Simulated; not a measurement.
This TiAl2N3 structure is the end of a relaxation. The cell was found from a structure generator's guess, not taken from experiment.

Method: DFT PBE, scalar-relativistic, plane waves, PAW. Cutoff 420 eV, Γ-centred mesh, Gaussian smearing, no spin polarisation.

```yaml
crystal:
  lattice:
    - [2.90590, 0.00000, 0.00000]
    - [-1.45295, 2.51659, 0.00000]
    - [0.00000, 0.00000, 7.26621]
  atoms:
    - { symbol: Ti, position: [0.00000, 0.00000, 0.50000] }
    - { symbol: Al, position: [0.66667, 0.33333, 0.83784] }
    - { symbol: Al, position: [0.33333, 0.66667, 0.16216] }
    - { symbol: N, position: [0.33333, 0.66667, 0.68133] }
    - { symbol: N, position: [0.66667, 0.33333, 0.31867] }
    - { symbol: N, position: [0.00000, 0.00000, 0.00000] }
```

The zero of energy is the elements' standard structures at the same level (N₂ as a molecule); no fitted shifts are applied.

(1) What space group does it have?

(2) What is its formation energy per atom?

(3) Is it a metal?

Answers

(1) P-3m1 (No. 164), with Ti and Al ordered on rock salt sites. Conventional cell: a = 2.906 Å, c = 7.266 Å. Ti has 6 N at 2.13 Å, 6 Ti at 2.91 Å and 6 Al at 2.97 Å; around Al lie 6 N at 2.03–2.05 Å, 9 Al at 2.89–2.91 Å and 3 Ti at 2.97 Å; N on a site of symmetry 3m has 3 Al at 2.03 Å and 3 Ti at 2.13 Å; N on a site of symmetry -3m has 6 Al at 2.05 Å.

(2) −1.29 eV/atom. A negative formation energy is needed for stability but isn't enough: competing phases decide.

(3) Yes, bands cross the Fermi level on the 12×12×6 mesh.

The last run used a 12×12×6 mesh (in the run's order of axes) for its 6-atom cell and Gaussian smearing of 0.10 eV. A structure relaxed within its symmetry needn't be a true minimum.

Wall-clock times with 6 atoms in the input, where recorded: PBE single point, 5.3 s; PBE cell relaxation (3 runs), 4.6 to 46 s each. They ran on one thread of Intel Xeon Platinum 8259CL (Skylake/Cascade Lake). Launch command: `dft run input.yaml --threads 1 --pin off --max-ram 2560MiB --backend cpu --events-out ev --progress --plain --runs-dir out`. The times give a sense of scale, and aren't a controlled comparison. The hosts were shared, and the program was a development build.
